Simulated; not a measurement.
## Which form of ScAl2N3 under pressure?

The calculation used DFT PBE, scalar-relativistic, plane waves, PAW. Cutoff 420 eV, Γ-centred meshes of about 0.25 Å⁻¹ or finer for metals and 0.3 Å⁻¹ for insulators (2π included), Gaussian smearing. No spin polarisation.

All energies are static (0 K, no zero-point motion). A is the lowest cell of a structure search over trial cells, no proven ground state; the others are further forms relaxed alike. Coordination counts N atoms around Al and Sc (those within 1.25 times the shortest such distance or 1.15 times the sum of covalent radii, 1.27 where that leaves under three; a plus sign parts nearer from farther groups).

```
form  structure                      conventional cell  coordination  V (Å³/atom)  E over A (meV/atom)
   A     Cmc2_1  a = 9.876 Å, b = 5.680 Å, c = 5.023 Å    Sc 4, Al 4        11.74                    0
   B      P-3m1               a = 2.997 Å, c = 7.307 Å    Sc 6, Al 6         9.47                   88
   C       Immm  a = 2.973 Å, b = 4.325 Å, c = 8.919 Å    Sc 6, Al 6         9.56                  112
   D       P3m1               a = 3.153 Å, c = 8.001 Å  Sc 3+3, Al 4        11.48                  122
```

Task: Which form overtakes A first under pressure, and at about what pressure, if compression is neglected?

Result: With H = E + PV and fixed volumes, the enthalpies cross at P = ΔE/(V_A − V), and 1 eV/Å³ = 160.2 GPa. For B: 0.088 eV / 2.27 Å³ = 6.2 GPa. For C: 0.112 eV / 2.18 Å³ = 8.2 GPa. For D: 0.122 eV / 0.26 Å³ = 75 GPa. B comes first. The more open form is usually the softer one, so ΔV shrinks under load and the true crossing tends to lie higher; other dense phases may step in before it.

With atoms moved at random, A and B came back. C and D had no clear such test and can be saddle points. Some candidate types were left out of the draw beforehand, so a known form may be missing.

The pressure response is governed by the change from fourfold to sixfold coordination: B and C pack much more densely than A, whereas D, which keeps Al fourfold, gains almost no volume. B is both lower in energy and denser than C and D, so within the fixed-volume picture neither can displace it at any positive pressure, and their crossings with A are only metastable ones.

The competition reflects opposing cation preferences. Small Al³⁺ favours the tetrahedral, strongly covalent bonding of wurtzite AlN, while the larger, more ionic Sc³⁺ favours the octahedral sites of rocksalt ScN. At this Al-rich composition the tetrahedral network wins at zero pressure, but Sc probably brings the octahedral form closer in energy than it is in pure AlN. The gap between B and C, with equal coordination, suggests a further role for cation order and the strain it relieves. Whether any of these forms resists separation into AlN and ScN remains open.

Wall-clock times, where recorded: PBE cell relaxation (4 runs, 6 to 12 atoms), 15 to 66 s each on one thread; PBE phonon run, 11 min on 3 threads. They ran on Intel Xeon 6975P-C (Granite Rapids). Launch command of the longest: `dft run input.yaml --threads 3 --pin off --max-ram 7680MiB --backend cpu --events-out ev --progress --plain --runs-dir out`. The times give a sense of scale, and aren't a controlled comparison. The hosts were shared, and the program was a development build.
